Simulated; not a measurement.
Free-standing sheet of BP (a trial structure of the honeycomb type), cell area 8.900 Å²:

```yaml
crystal:
  lattice:
    - [3.20582, 0.00000, 0.00000]
    - [-1.60291, 2.77632, 0.00000]
    - [0.00000, 0.00000, 28.00000]
  periodic: [true, true, false]
  atoms:
    - { symbol: B, position: [0.33333, 0.66667, 0.50000] }
    - { symbol: P, position: [0.66667, 0.33333, 0.50000] }
```

All numbers below come from DFT PBE+D3(BJ), scalar-relativistic, plane waves, PAW. Settings: cutoff 420 eV, Γ-centred mesh 12×12×1 on the computed 2-atom cell, Gaussian smearing of 0.02 eV; no spin polarisation. The sheet is isolated along c (Coulomb cut-off).

In an external field along +c, atoms held, its energy changes by -2.625 meV a cell at +0.2 V/Å and by -2.625 meV at −0.2 V/Å.

Q: What dipole and polarisability along c does the sheet have?

A: ΔE = −pF − αF²/2. The odd part gives p = −[ΔE(+F) − ΔE(−F)]/(2F) = 0.0000 e·Å a cell (none within the accuracy). The even part gives α = −[ΔE(+F) + ΔE(−F)]/F² = 0.1313 e·Å²/V.

Q: What thickness does that polarisability stand for?

A: α/(ε0·A) = 0.1313 × 180.95/8.900 = 2.67 Å. For a slab of thickness t and dielectric constant ε this equals t(1 − 1/ε), so it is the thickness over which the sheet would screen the field wholly.

Q: Predict the energy change at +0.35 V/Å.

A: −p·0.35 − α·0.35²/2 = -8.04 meV; the calculation gives -8.04 meV, so the response is still linear.

The vanishing dipole follows from symmetry: B and P lie in one plane, and reflection through it forbids any moment along the normal, however polar the B–P bond may be. The same reflection makes the energy even in the field, so the first correction to the quadratic law is of fourth order, and it is evidently negligible at 0.35 V/Å.

The polarisability measures how far the electron cloud can be shifted across the sheet. A perpendicular field doesn't couple π to π* states, since both are odd under the reflection; it mixes π with σ states instead. The response is therefore governed by these generally larger excitation energies and by confinement normal to the plane, not directly by the π–π* gap. The 2.67 Å is accordingly an electronic length, to which the diffuse P 3p shell probably contributes much, and it fixes neither a thickness nor a dielectric constant separately. Were the ions free to follow the field, B and P could move in opposite directions and buckle the sheet, adding a lattice term to this purely electronic response.

Wall-clock times with 2 atoms in the input: PBE+D3(BJ) cell relaxation, 6.7 s on one thread of AMD EPYC 9R45 (Zen 5); PBE+D3(BJ) single point (3 runs), 6.9 to 7.5 s each on one thread of Intel Xeon Platinum 8488C (Sapphire Rapids). Launch command: `dft run input.yaml --threads 1 --pin off --max-ram 2560MiB --backend cpu --events-out ev --progress --plain --runs-dir out`. This isn't a like-for-like benchmark. The hosts were shared, so the times are rough. The program was a development build.
